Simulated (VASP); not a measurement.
A run of VASP 6.6.1 is set up as follows.

INCAR

```
ALGO = Normal
EDIFF = 1E-6
ENCUT = 520
GGA = PE
ISIF = 2
ISMEAR = 0
LASPH = T
LCHARG = F
LREAL = F
LWAVE = F
NBANDS = 23
NELM = 100
PREC = Accurate
SIGMA = 0.05
```

The input KPOINTS:

```
k-points
0
Gamma
  4 4 4
```

The input POSCAR:

```
In2Se
1.0
    0.0000000000      3.7234769481      3.7234769481
    3.7234769481      0.0000000000      3.7234769481
    3.7234769481      3.7234769481      0.0000000000
Se In
1 2
Direct
    0.0000000000      0.0000000000      0.0000000000
    0.2500000000      0.2500000000      0.2500000000
    0.7500000000      0.7500000000      0.7500000000
```

Potentials or basis: VASP PAW PBE potentials, release 64 (Se, In_d).

Run with:

```bash
$ cat potpaw_PBE.64/Se/POTCAR potpaw_PBE.64/In_d/POTCAR > POTCAR
$ mpirun -np 1 vasp_std > vasp.out
```

Q: Estimate the band gap on the k mesh.

A: 0.19 eV, indirect (least direct gap 1.10 eV).

Q: What does it give for the pressure?

A: 0.0 GPa.

Caveat: spin-orbit coupling is left out, which moves the levels of the heavy elements. As with any semilocal functional, this PBE gap is likely too small.

Run time: the PBE single point behind this (3 atoms in its input) needed 22 s of wall time on one MPI rank of AMD EPYC 7R43 (Zen 3). The host was shared, so the time is rough.
